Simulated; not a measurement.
Level of theory: DFT PBE, scalar-relativistic, plane waves, PAW. Settings: cutoff 420 eV, Γ-centred meshes spaced at most about 0.3 Å⁻¹, and about 0.25 Å⁻¹ or finer for metals (2π included), Gaussian smearing. No spin polarisation.

Temperature and zero-point effects are left out.

Two relaxed structures of Ca4Si3N:

A.

Space group Pmm2 (No. 25). a = 3.748 Å, b = 4.444 Å, c = 10.279 Å, α = 90.00°, β = 90.00°, γ = 90.00°
| atom | site | symmetry | x | y | z |
| --- | --- | --- | --- | --- | --- |
| Ca | 1d | mm2 | 0.5000 | 0.5000 | 0.8611 |
| Ca | 1b | mm2 | 0.0000 | 0.5000 | 0.1263 |
| Ca | 1a | mm2 | 0.0000 | 0.0000 | 0.6661 |
| Ca | 1c | mm2 | 0.5000 | 0.0000 | 0.3594 |
| Si | 1b | mm2 | 0.0000 | 0.5000 | 0.4322 |
| Si | 1d | mm2 | 0.5000 | 0.5000 | 0.5790 |
| Si | 1c | mm2 | 0.5000 | 0.0000 | 0.0359 |
| N | 1a | mm2 | 0.0000 | 0.0000 | 0.9399 |

B.

Space group Pmm2 (No. 25). a = 3.802 Å, b = 10.202 Å, c = 4.637 Å, α = 90.00°, β = 90.00°, γ = 90.00°
```
atom  site  symmetry       x       y       z
  Ca    2g       m..  0.0000  0.2909  0.7601
  Ca    1c       mm2  0.5000  0.0000  0.7557
  Ca    1d       mm2  0.5000  0.5000  0.3358
  Si    2h       m..  0.5000  0.1794  0.2575
  Si    1a       mm2  0.0000  0.0000  0.2535
   N    1b       mm2  0.0000  0.5000  0.6198
```

**Question.** Which is lower in energy, and by how much?

**Answer.** B is lower, by 67 meV/atom. A has space group Pmm2 (No. 25), 21.4 Å³/atom and no gap on its mesh; B has space group Pmm2 (No. 25), 22.5 Å³/atom and no gap. Counting Ca or Si atoms around N (for each partner element, those within 1.25 times its shortest distance or 1.15 times the sum of covalent radii, where it is the nearest in units of that sum or under 1.3), A has N 9 and B has N 4. A holds Si–Si chains (shortest 2.41 Å); in B the shortest Si–Si distance is 2.64 Å, near bonding range too. The lower one is the more open, so pressure narrows the difference. In A, Ca on its first site has 3 Si at 2.86–2.90 Å, 4 N at 3.02 Å, 2 Ca at 3.31 Å, 4 Ca at 3.53 Å and 2 Ca at 3.75 Å; Si on its first site has 2 Si at 2.41 Å and 7 Ca at 3.00–3.27 Å; N is surrounded by 2 Si at 2.12 Å and 7 Ca at 2.81–3.02 Å; 5 more sites not described. In B, around Ca on a site of symmetry m lie 1 N at 2.23 Å, 4 Si at 3.20–3.22 Å and 4 Ca at 3.47–3.52 Å; Si on a site of symmetry m has 2 Si at 2.64 Å and 2 Ca at 2.95–2.96 Å; around N lie 4 Ca at 2.23–2.31 Å; 3 more sites not described. Both come from invented guesses. The lowest form computed isn't among them: it has space group P4mm (No. 99), 23.0 Å³/atom and lies 36 meV/atom below the best shown.

A magnetic state wasn't ruled out in cells without spin, among them Pmm2 at 21.4 Å³/atom, Pmm2 at 22.5 Å³/atom. Cells relaxed within their symmetry can be saddle points. Some candidate types were left out of the draw beforehand, so a known form may be missing.
